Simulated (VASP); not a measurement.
# RbCl in VASP 6.6.1, single-point calculation

INCAR

```
ALGO = Normal
NBANDS = 15
NSW = 0
IBRION = -1
LWAVE = .FALSE.
EDIFF = 1E-7
ENCUT = 520
LREAL = .FALSE.
NELM = 96
ISPIN = 2
ISIF = 2
SIGMA = 0.1
PREC = Accurate
LCHARG = .FALSE.
METAGGA = R2SCAN
LASPH = .TRUE.
ISMEAR = -1
MAGMOM = -2 2
```

KPOINTS

```
KPOINTS created by Atomic Simulation Environment
0
Gamma
6 6 6
0 0 0
```

POSCAR

```
Rb Cl
 1.0000000000000000
     0.0000000000000000    3.1405221775999999    3.1405221775999999
     3.1405221775999999    0.0000000000000000    3.1405221775999999
     3.1405221775999999    3.1405221775999999    0.0000000000000000
 Rb  Cl
   1   1
Cartesian
  0.0000000000000000  0.0000000000000000  0.0000000000000000
  3.1405221775999999  3.1405221775999999  3.1405221775999999
```

The recommended PBE PAW datasets give the neutral cell 16 valence electrons.

Command

```
mpirun -np 1 vasp_std
```

Question: Predict the outcome of this run.

Answer: It converged. Results: pressure 3.9 GPa; magnetic moment of the cell 0.00 μB.

OSZICAR

```
N       E                     dE             d eps       ncg     rms          rms(c)
DAV:   1     0.597669487957E+02    0.59767E+02   -0.71215E+03   960   0.957E+02
DAV:   2    -0.220167509699E+02   -0.81784E+02   -0.75082E+02  1334   0.180E+02
DAV:   3    -0.270959409075E+02   -0.50792E+01   -0.50512E+01  1315   0.440E+01
DAV:   4    -0.272312320039E+02   -0.13529E+00   -0.13526E+00  1391   0.671E+00
DAV:   5    -0.272328283306E+02   -0.15963E-02   -0.15963E-02  1323   0.605E-01    0.942E+00
DAV:   6    -0.242472517492E+02    0.29856E+01   -0.20751E+00  1424   0.106E+01    0.379E+00
DAV:   7    -0.242559524562E+02   -0.87007E-02   -0.27958E-01  1128   0.399E+00    0.263E+00
DAV:   8    -0.242632941686E+02   -0.73417E-02   -0.52165E-02  1212   0.143E+00    0.167E+00
DAV:   9    -0.242707803228E+02   -0.74862E-02   -0.90038E-03  1107   0.685E-01    0.570E-01
DAV:  10    -0.242743723647E+02   -0.35920E-02   -0.68127E-03  1121   0.626E-01    0.217E-01
DAV:  11    -0.242752679526E+02   -0.89559E-03   -0.58523E-04  1093   0.200E-01    0.989E-02
DAV:  12    -0.242754300235E+02   -0.16207E-03   -0.16405E-04  1227   0.835E-02    0.569E-02
DAV:  13    -0.242755452296E+02   -0.11521E-03   -0.10261E-04   982   0.823E-02    0.113E-02
DAV:  14    -0.242755452251E+02    0.45911E-08   -0.56991E-06  1360   0.175E-02    0.377E-03
DAV:  15    -0.242755452280E+02   -0.29456E-08   -0.77873E-07  1079   0.739E-03
   1 F= -.24275545E+02 E0= -.24275545E+02  d E =-.150927E-09  mag=    -0.0000
```

On sound settings r²SCAN gives a gap of 6.10 eV on its mesh and a pressure of 3.9 GPa for the intended cell.

The VASP run behind this (2 atoms in its input) needed 1.8 min of wall time on one MPI rank of Intel Xeon Platinum 8488C. The host was shared, so the time is rough.
